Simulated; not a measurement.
The cell was built from the zincblende type and relaxed in the same program, and has space group F-43m; it needn't be a known or the stable phase.

An input for LaAs: DFT, PBE, PAW with the program's default frozen-core files, scalar-relativistic.

Command: `dft run input.yaml --threads 1 --pin off --max-ram 2048MiB --backend cpu --events-out ev --progress --plain --runs-dir out` The run took 2.5 s on 1 thread of AMD EPYC 9B14 (Zen 4) (shared host), peak memory 0.46 GiB.

```yaml
crystal:
  lattice:
    - [0.0, 3.4030486458, 3.4030486458]
    - [3.4030486458, 0.0, 3.4030486458]
    - [3.4030486458, 3.4030486458, 0.0]
  atoms:
    - { symbol: La, position: [0.0, 0.0, 0.0] }
    - { symbol: As, position: [0.25, 0.25, 0.25] }
kpoints:
  mp_grid: { grid: [3, 3, 3] }
scf:
  occupations: { method: fermi_dirac, width: 0.03 }
hamiltonian:
  xc: pbe
  pseudopotentials: { kind: paw }
output:
  forces: true
  stress: true
  eigenvalues: true
  efg: { contact_densities: true }
  write_density: true
  write_potential: true
  elf: true
  volumetric_format: npy
```

Set-up and iterations as logged by the program (the results part is left out, to be predicted):

```
Engine: dft
Pseudopotentials: kind: paw
Pseudopotential: La, paw, valence charge 11, recommended cutoff 420 eV (normal)
Pseudopotential: As, paw, valence charge 15, recommended cutoff 420 eV (normal)
Functional definition: PBE
  parameter kappa = 0.804
  parameter beta = 0.06672455060314922
  exchange = pbe_x(kappa = kappa, mu = beta*pi^2/3)
  correlation = pbe_c(beta = beta)
Crystal: 2 atoms, lattice volume = 78.820 Å³
Basis set: ecut = 420 eV, 1471 PW (Γ), exchange–correlation on 72×72×72 points (8 copies of the dense FFT grid, shifted against one another)
Bands: 17, of which v1, the nominal top of the filled ones, is band 13 counted from 1 (12 counted from 0)
Symmetry: 24 space group operations
Space group: F-43m (ITA 216), of the structure as read, at distance tolerance 4.3e-5 Å
k-points: 4 of 27 (time reversal used)
Non-local potential: La, projectors of the file, l = 0: 3, l = 1: 2, l = 2: 2, l = 3: 3
Non-local potential: As, projectors of the file, l = 0: 2, l = 1: 2, l = 2: 3, l = 3: 1
PAW form: soft (Blöchl's): semilocal exchange-correlation on the pseudo side does not see the compensation charge
PAW one-centre angular grid: La, 590 points (default); XC on 64 Gauss nodes
PAW one-centre angular grid: As, 590 points (default); XC on 64 Gauss nodes
Initial density: superposition of atomic densities (neutral atoms: chi_scale 0, normalization atom), corrected by the library's trained network
Initial wavefunctions: pseudopotential atomic-orbital guess
Functional: x = pbe(κ = 0.804, μ = 0.2195149727645171), c = pbe(β = 0.06672455060314922)
SCF iter   1: F=—  HF=-11108.375609 eV  |F-HF|=—  |Δ(HF+E_count)|=         —  Δρ=1.87e-3  dr2=2.82e-3  ethr=1.77e-3  ⟨swp⟩=4.8  Hψ=281  notcnv=0
SCF iter   2: F=—  HF=-11108.375655 eV  |F-HF|=—  |Δ(HF+E_count)|=   4.53e-5  Δρ=9.07e-4  dr2=8.12e-4  ethr=1.08e-5  ⟨swp⟩=3.5  Hψ=183  notcnv=0
SCF iter   3: F=—  HF=-11108.375771 eV  |F-HF|=—  |Δ(HF+E_count)|=   1.17e-4  Δρ=4.92e-4  dr2=1.46e-4  ethr=3.12e-6  ⟨swp⟩=3.0  Hψ=136  notcnv=0
SCF iter   4: F=—  HF=-11108.376032 eV  |F-HF|=—  |Δ(HF+E_count)|=   2.61e-4  Δρ=1.56e-4  dr2=1.82e-5  ethr=5.63e-7  ⟨swp⟩=2.0  Hψ=82  notcnv=0
SCF iter   5: F=—  HF=-11108.376059 eV  |F-HF|=—  |Δ(HF+E_count)|=   2.70e-5  Δρ=2.86e-5  dr2=8.01e-7  ethr=7.01e-8  ⟨swp⟩=2.0  Hψ=82  notcnv=0
SCF iter   6: F=-11108.376060 eV  HF=-11108.376060 eV  |F-HF|=1.82e-8  |Δ(HF+E_count)|=   1.20e-6  Δρ=5.21e-6  dr2=1.48e-8  ethr=3.85e-10  ⟨swp⟩=7.8  Hψ=528  notcnv=0
```

Problem. What pressure will this run report?

Solution. 0.20 GPa (positive in compression).
